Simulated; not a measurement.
**O started in the widest void in cubic perovskite SrZrO3, 41 atoms, charge −1**

All numbers come from an electronic-structure code (PAW, plane waves, no spin–orbit coupling) at the single k point (¼, ¼, ¼) without its symmetry partners. The atoms were relaxed with PBEsol in a fixed cell; other functionals are single points on those atoms unless said otherwise. The valence top and gap of the host come from its small cell on a dense mesh, with the band extrema sought between the mesh points, lined up by the mean potential, PBEsol gap 3.31 eV, HSE06 (atoms relaxed with HSE06) gap 4.90 eV. The charge correction uses an assumed dielectric constant of 30.

Relaxed structure:

```
CELL_PARAMETERS angstrom
8.26000 0.00000 0.00000
0.00000 8.26000 0.00000
0.00000 0.00000 8.26000
ATOMIC_POSITIONS crystal
Sr 0.00378 0.98396 0.02194
Sr 0.00629 0.00502 0.49799
Sr 0.99005 0.52007 0.01247
Sr 0.01771 0.52393 0.50119
Sr 0.51305 0.00705 0.00096
Sr 0.51849 0.01917 0.52385
Sr 0.48214 0.48756 0.00194
Sr 0.50817 0.50291 0.51967
Zr 0.25264 0.25079 0.25643
Zr 0.24566 0.25198 0.75677
Zr 0.26449 0.75114 0.25791
Zr 0.24642 0.75277 0.75806
Zr 0.75060 0.25238 0.25521
Zr 0.75655 0.25376 0.75655
Zr 0.73765 0.74903 0.25873
Zr 0.75443 0.75030 0.75518
O 0.21892 0.29648 0.00530
O 0.27848 0.20765 0.50573
O 0.22726 0.70600 0.00375
O 0.20569 0.78099 0.51015
O 0.78518 0.20603 0.00267
O 0.70732 0.27845 0.50358
O 0.77499 0.79515 0.00082
O 0.77502 0.69723 0.50846
O 0.00050 0.25736 0.29033
O 0.99914 0.29001 0.71265
O 0.99812 0.73808 0.24814
O 0.99845 0.70013 0.76275
O 0.50024 0.23862 0.20994
O 0.49880 0.21668 0.78267
O 0.50234 0.74959 0.14013
O 0.49881 0.79100 0.75065
O 0.24220 0.99955 0.21626
O 0.20777 0.00233 0.79403
O 0.27109 0.49936 0.29863
O 0.29014 0.50008 0.72212
O 0.75339 0.99907 0.29563
O 0.77967 0.00096 0.70801
O 0.73708 0.49817 0.21077
O 0.70868 0.49829 0.79612
O 0.49497 0.76391 0.38179
```

Chemical potentials μ are those of reference phases of the elements at zero temperature by the same functional (the usual solids, diamond for C, grey Sn, and the molecules H2, N2, O2, F2, Cl2, Br2 and S8).

```
functional  E(defect) − E(host) − Σ nμ + q·E_VBM (eV)  monopole (eV)  alignment (eV)  formation energy at E_F = VBM (eV)  moment (μB)             wall time, shared host
    PBEsol                                       0.08           0.08           -0.11                                0.05          1.0  13 s on NVIDIA GB300 (relaxation)
```

Problem. Estimate the formation energy and moment that HSE06 (atoms relaxed with HSE06) gives on these atoms.

Solution. 1.71 eV at E_F = VBM (1.74 eV before the monopole term 0.08 eV and the alignment -0.11 eV), moment 1.0 μB.

Problem. How does the monopole term follow by hand for this cubic cell?

Solution. q²·α·e²/(4πε₀)/(2εL) with the Madelung constant α = 2.837 and e²/4πε₀ = 14.40 eV·Å: 1 × 2.837 × 14.40 / (2 × 30 × 8.260) = 0.08 eV.

HSE06 (atoms relaxed with HSE06) one-electron levels near the gap (the ten most localised at most), from the host's valence top, not corrected for the charge's images:

| level (eV) | spin | filling | atoms sharing it | element of the atom with most weight |
| --- | --- | --- | --- | --- |
| -0.29 | up | 1.00 | 8.7 | O |
| -0.10 | down | 1.00 | 7.4 | O |
| 0.02 | up | 1.00 | 8.1 | O |
| 3.49 | down | 0.00 | 3.0 | O |

All elements are taken at their own reference at once; growth conditions shift these energies, within the limits that competing phases set.

The ideal cubic host may itself distort, and that gain is in these energies.

One k point and a cell of this size can leave errors of several tenths of an eV in such numbers.
